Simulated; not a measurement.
# A strain series on BaF2 (fluorite): epitaxial in the plane normal to [111]

BaF2 built on the fluorite prototype, relaxed with r2SCAN, then strained (epitaxial in the plane normal to [111]; changes of length per length, axes as in the cell below) with the atoms relaxed again within the symmetry that is left. It is cubic, Fm-3m (No. 225); a = 6.194 Å in the conventional setting, 19.81 Å³ an atom. Around Ba lie 8 F at 2.68 Å; around F lie 4 Ba at 2.68 Å. Spin-unpolarised throughout; all numbers are computed.

```
CELL_PARAMETERS angstrom
0.00000 3.09716 3.09716
3.09716 0.00000 3.09716
3.09716 3.09716 0.00000
ATOMIC_POSITIONS crystal
Ba 0.00000 0.00000 0.00000
F 0.25000 0.25000 0.25000
F 0.75000 0.75000 0.75000
```

Gaps are the least over each mesh (PBE 8×8×8, r2SCAN 8×8×8, HSE06 6×6×6 when unstrained) and the special points, which keep their unstrained names; stress is the change from the unstrained cell, compression positive.

| strain (%) | free normal strain (%) | gap, PBE (eV) | gap, r2SCAN (eV) | gap, HSE06 (eV) | edges, HSE06 | in-plane stress, r2SCAN (GPa) | energy rise, r2SCAN (meV/atom) |
| --- | --- | --- | --- | --- | --- | --- | --- |
| -5.0 | +4.82 | 7.050 | 7.615 | 8.971 | Γ–K (0.64) → Γ | +5.82 | 34.3 |
| -4.0 | +3.81 | 7.011 | 7.577 | 8.934 | Γ–K (0.64) → Γ | +4.52 | 21.6 |
| -3.0 | +2.81 | 6.972 | 7.538 | 8.896 | Γ–K (0.62) → Γ | +3.31 | 11.9 |
| -1.5 | +1.41 | 6.906 | 7.475 | 8.831 | Γ–K (0.61) → Γ | +1.55 | 2.9 |
| -1.0 | +0.94 | 6.884 | 7.454 | 8.809 | Γ–K (0.61) → Γ | +1.02 | 1.3 |
| 0.0 | 0.00 | 6.840 | 7.412 | 8.765 | Γ–K (0.61) → Γ | 0.00 | 0.0 |
| +3.0 | -2.60 | 6.681 | 7.261 | 8.600 | (0.229, 0.229, 0.448) → Γ | -2.74 | 10.4 |
| +5.0 | -4.31 | 6.577 | 7.164 | 8.491 | (0.229, 0.229, 0.448) → Γ | -4.17 | 27.5 |
| +5.45 | -4.67 | 6.553 | 7.142 | – | – | -4.47 | 32.3 |

Q: Estimate the row for a strain of +4.0 %.

A:

| strain (%) | free normal strain (%) | gap, PBE (eV) | gap, r2SCAN (eV) | gap, HSE06 (eV) | edges, HSE06 | in-plane stress, r2SCAN (GPa) | energy rise, r2SCAN (meV/atom) |
| --- | --- | --- | --- | --- | --- | --- | --- |
| +4.0 | -3.47 | 6.629 | 7.213 | 8.546 | (0.229, 0.229, 0.448) → Γ | -3.48 | 18.0 |

Between zero and the nearest strains the slope of the HSE06 gap against strain is -0.044 eV per percent for negative and -0.055 for positive strain.

Spin-orbit coupling is left out.

Where an edge lies off the special points, it is a point of the mesh or the k point where a search put PBE's edge or least direct gap, reused for the other functionals, whose own edges may lie a little apart.

Coordinates of k points refer to the reciprocal vectors of the primitive cell of the runs.

The meshes of the hybrids are coarse, so their gaps aren't converged to the digits shown.

Wall-clock times with 3 atoms in the input: PBE single point (10 runs), 1.1 to 5.1 s each on 2 to 4 threads; r2SCAN single point (10 runs), 2.8 to 10 s each on 2 to 4 threads; HSE06 single point (9 runs), 29 s to 2.1 min each on 2 to 4 threads, plus one NVIDIA H100 GPU for 5 of the runs. They ran on 2 to 4 threads of various AMD EPYC and Arm Neoverse processors (where recorded), plus one NVIDIA H100 GPU for 5 of the runs. Launch command of the longest: `dft run input.yaml --threads 4 --pin off --max-ram 4608MiB --backend cpu --events-out ev --progress --plain --runs-dir out`. This isn't a like-for-like benchmark. Some hosts were shared with other jobs. The program was a development build.
